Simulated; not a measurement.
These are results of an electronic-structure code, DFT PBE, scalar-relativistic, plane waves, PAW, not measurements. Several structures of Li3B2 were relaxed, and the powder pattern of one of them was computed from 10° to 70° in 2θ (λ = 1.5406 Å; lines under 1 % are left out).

Cu Kα1 powder pattern (kinematic, no thermal factors).
```csv
2θ (°),relative intensity
12.85,100
25.86,9
31.20,5
33.87,6
39.23,10
40.96,4
50.95,3
53.18,2
55.53,10
57.25,5
62.23,2
```

Question: Which structure gives it?
1.

```
Li B
1.0
     5.00939    0.00000    0.00000
    -2.50469    4.33826    0.00000
     0.00000    0.00000    3.11477
Li B
3 2
Direct
  0.50000 0.00000 0.50000
  0.00000 0.50000 0.50000
  0.50000 0.50000 0.50000
  0.00000 0.00000 0.00000
  0.00000 0.00000 0.50000
```

2.

```
Li B
1.0
    -1.10272    1.10272    9.43452
     1.10272   -1.10272    9.43452
     1.10272    1.10272   -9.43452
Li B
3 2
Direct
  0.00000 0.00000 0.00000
  0.82168 0.82168 0.00000
  0.17832 0.17832 0.00000
  0.59195 0.59195 0.00000
  0.40805 0.40805 0.00000
```

3.

```
Li B
1.0
     1.56750   -4.92361    0.00000
     1.56750    4.92361    0.00000
     0.00000    0.00000    4.00598
Li B
3 2
Direct
  0.14740 0.85260 0.50000
  0.85260 0.14740 0.50000
  0.50000 0.50000 0.00000
  0.00000 0.50000 0.00000
  0.50000 0.00000 0.00000
```

4.

```
Li B
1.0
     3.30723    0.00000    0.00000
    -1.65361    2.86414    0.00000
     0.00000    0.00000    6.88381
Li B
3 2
Direct
  0.33333 0.66667 0.69103
  0.66667 0.33333 0.30897
  0.00000 0.00000 0.00000
  0.33333 0.66667 0.01153
  0.66667 0.33333 0.98847
```

Answer: 4. Its strongest line, at 2θ = 12.85°, has d = λ/(2 sin θ) = 6.884 Å and is the (0 0 1) reflection of the conventional P-3m1 cell with a = 3.307 Å, c = 6.884 Å. The others have their strongest lines at 20.5° (1); 47.7° (2); 18.0° (3).

The cells needn't be stable.
